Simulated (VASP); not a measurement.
# Au: RPA pressure from two volumes

Au, Fm-3m (no. 225), 1 atom in the cell. PBE, RPA total energies; PAW potentials Au_GW (PBE set).

k mesh of the exchange step: 6 × 6 × 6; Volumes (share of the given one): 0.97, 1.03; Procedure: DFT and exact exchange, then all-in-one ACFDT on the same mesh.

## Input

INCAR.step1:
```
  ALGO = Normal
  EDIFF = 1E-8
  ENCUT = 350
  GGA = PE
  ISMEAR = 0
  KPAR = 4
  LASPH = True
  LCHARG = False
  LREAL = False
  LWAVE = True
  PREC = Accurate
  SIGMA = 0.05
```

INCAR.step2, as INCAR.step1 but for:
```
- ALGO = Normal
- LWAVE = True
+ AEXX = 1.0
+ AGGAC = 0.0
+ ALDAC = 0.0
+ ALGO = Eigenval
+ LHFCALC = True
+ LWAVE = False
+ NELM = 1
+ PRECFOCK = Fast
```

INCAR.step3:
```
  ALGO = ACFDT
  EDIFF = 1E-8
  ENCUT = 350
  ESF_SPLINES = True
  GGA = PE
  ISMEAR = 0
  LASPH = True
  LCHARG = False
  LREAL = False
  LWAVE = False
  NOMEGA = 24
  PREC = Accurate
  PRECFOCK = Fast
  SIGMA = 0.05
```

KPOINTS:
```
Automatic mesh
0
Gamma
  6 6 6
  0 0 0
```

POSCAR.step1:
```
Au
1.0
    0.0000000000      2.0144430390      2.0144430390
    2.0144430390      0.0000000000      2.0144430390
    2.0144430390      2.0144430390      0.0000000000
Au
1
Direct
    0.0000000000      0.0000000000      0.0000000000
```

POSCAR.step4:
```
Au
1.0
    0.0000000000      2.0551498253      2.0551498253
    2.0551498253      0.0000000000      2.0551498253
    2.0551498253      2.0551498253      0.0000000000
Au
1
Direct
    0.0000000000      0.0000000000      0.0000000000
```

Commands (each step's output is kept before the next begins):
```
cat potpaw_PBE.64/Au_GW/POTCAR > POTCAR
cp INCAR.step1 INCAR
cp POSCAR.step1 POSCAR
mpirun -np 4 vasp_std > vasp.out
cp INCAR.step2 INCAR
mpirun -np 4 vasp_std > vasp.out
rm WAVECAR CHG
cp INCAR.step3 INCAR
mpirun -np 4 vasp_std > vasp.out
rm WAVECAR CHG
cp INCAR.step1 INCAR
cp POSCAR.step4 POSCAR
mpirun -np 4 vasp_std > vasp.out
cp INCAR.step2 INCAR
mpirun -np 4 vasp_std > vasp.out
rm WAVECAR CHG
cp INCAR.step3 INCAR
mpirun -np 4 vasp_std > vasp.out
```

## Result

- RPA pressure (GPa): 4.7
- Volumes (Å³/atom): 16.349, 17.360
- Energy, smaller less larger volume (meV/atom): 29.5
- Pressure with exact exchange and no correlation (GPa): 21.9
- Pressure from correlation alone (GPa): -17.2
- Pressure in PBE (GPa): 12.1

The pressure is the energy difference between the two volumes (0.97 and 1.03 of the given one) over their difference.

VASP 6.6.1 took 406 s on 4 cores (AMD EPYC 9R45 (Zen 5)), a shared host.
